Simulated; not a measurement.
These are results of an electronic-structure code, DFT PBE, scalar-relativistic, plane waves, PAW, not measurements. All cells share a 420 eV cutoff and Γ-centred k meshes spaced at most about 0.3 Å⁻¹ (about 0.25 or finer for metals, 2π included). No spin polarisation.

Temperature and zero-point effects are left out.

Two relaxed structures of Si5N:

A.

```
Si N
1.0
     3.39579   -1.80824    0.00000
     3.39579    1.80824    0.00000
    -1.84271    0.00000    8.60165
Si N
5 1
Direct
  0.62899 0.62899 0.30841
  0.70256 0.70256 0.58391
  0.40361 0.40361 0.67976
  0.44611 0.44611 0.95491
  0.92791 0.92791 0.21580
  0.89104 0.89104 0.00721
```

B.

```
Si N
1.0
     5.76693    0.00000    0.00000
     0.39392    5.91798    0.00000
     0.85792    2.12003    5.82740
Si N
10 2
Direct
  0.89608 0.92793 0.99909
  0.39398 0.91379 0.01639
  0.94528 0.30375 0.37330
  0.35312 0.24589 0.39941
  0.45992 0.31220 0.00886
  0.87963 0.33279 0.98733
  0.68501 0.98955 0.56120
  0.20028 0.59391 0.78561
  0.79416 0.69030 0.38792
  0.38933 0.63591 0.40505
  0.66698 0.87393 0.86184
  0.16956 0.84672 0.88065
```

Question: Which is lower in energy, and by how much?

Answer: B is lower, by 185 meV/atom. A has space group Cm (No. 8), 17.6 Å³/atom and no gap on its mesh; B has space group P1 (No. 1), 16.6 Å³/atom and a gap of 0.59 eV. Counting Si atoms around N (those within 1.25 times the shortest such distance or 1.15 times the sum of covalent radii, 1.27 where that leaves under three), A and B both have N 3. A holds Si–Si nets (shortest 2.31 Å); B holds Si–Si bonds in all directions (shortest 2.34 Å). The denser one is the lower, and pressure would at first widen the difference. Origin: A and B, each invented, then shaken at random and relaxed again.

Kohn–Sham gaps at this level usually fall short of measured ones. Cells relaxed within their symmetry can be saddle points.
